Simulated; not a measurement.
The calculation used an electronic-structure code, DFT PBE, scalar-relativistic, plane waves, PAW. All cells share a 420 eV cutoff and Γ-centred k meshes spaced at most about 0.3 Å⁻¹ (about 0.25 or finer for metals, 2π included). No spin polarisation.

Each guess is relaxed in cell and atoms at zero pressure, on a coarse mesh first where it starts far from rest and then on a converged one. The steps can't lower the symmetry of the start, but it can rise. Energies are static (0 K, no zero-point motion).

Two unrelaxed guesses for ZnCd2Te3:

A.

```xyz
6
Lattice="4.2804 0.0000 0.0000 -2.1402 3.7069 0.0000 0.0000 0.0000 10.4847" Properties=species:S:1:pos:R:3 pbc="T T T"
Zn    0.0000    2.4713    6.9898
Cd    0.0000    0.0000    0.0000
Cd    2.1402    1.2356    3.4949
Te    2.1402    1.2356    0.8737
Te    0.0000    2.4713    4.3686
Te    0.0000    0.0000    7.8635
```

B.

```xyz
6
Lattice="4.5281 0.0000 0.0000 0.0000 4.5281 0.0000 0.0000 0.0000 8.4118" Properties=species:S:1:pos:R:3 pbc="T T T"
Zn    2.2640    2.2640    0.0000
Cd    2.2640    0.0000    0.0000
Cd    0.0000    2.2640    0.0000
Te    2.2640    2.2640    1.8004
Te    2.2640    2.2640    6.6114
Te    2.2640    2.2640    4.2059
```

Task: Where do they end, and which end is lower?

Result: A ends lower, by 0.83 eV/atom. A: P3m1 at 27.7 Å³/atom → P3m1 at 34.0 Å³/atom; B: P4/mmm at 28.7 Å³/atom → P4/mmm at 50.4 Å³/atom. Counting Te atoms around Cd and Zn (those within 1.25 times the shortest such distance or 1.15 times the sum of covalent radii, 1.27 where that leaves under three; the shortest distance is added where it exceeds 1.18 times the sum of covalent radii), the end of A has Zn 4, Cd 4 and the end of B has Zn 2, Cd 4 from 3.7 Å. The end of B holds Te–Te units of three or more atoms (shortest 2.80 Å); in the end of A the shortest Te–Te distance is 4.36 Å. End of A. Conventional cell: a = 4.572 Å, c = 11.256 Å. Zn is surrounded by 4 Te at 2.68–2.76 Å; Cd on its first site is surrounded by 4 Te at 2.84–2.86 Å; Te on its first site is surrounded by 4 Cd at 2.84–2.85 Å; 3 more sites not described. End of B. Conventional cell: a = 5.256 Å, c = 10.949 Å. Around Zn lie 4 Cd at 2.63 Å and 2 Te at 2.67 Å; Cd has 2 Zn at 2.63 Å; Te on a site of symmetry 4mm has 1 Zn at 2.67 Å and 1 Te at 2.80 Å; 1 more site not described.

Ends held by symmetry can be saddle points. Neither end is the lowest form computed: that has Zn and Cd ordered on zinc blende sites, space group Cc (No. 9) and lies 11 meV/atom below the better end. These runs have no spin–orbit coupling, which can matter for Te. Some types were kept out of the candidates beforehand, so the set may lack a known form.
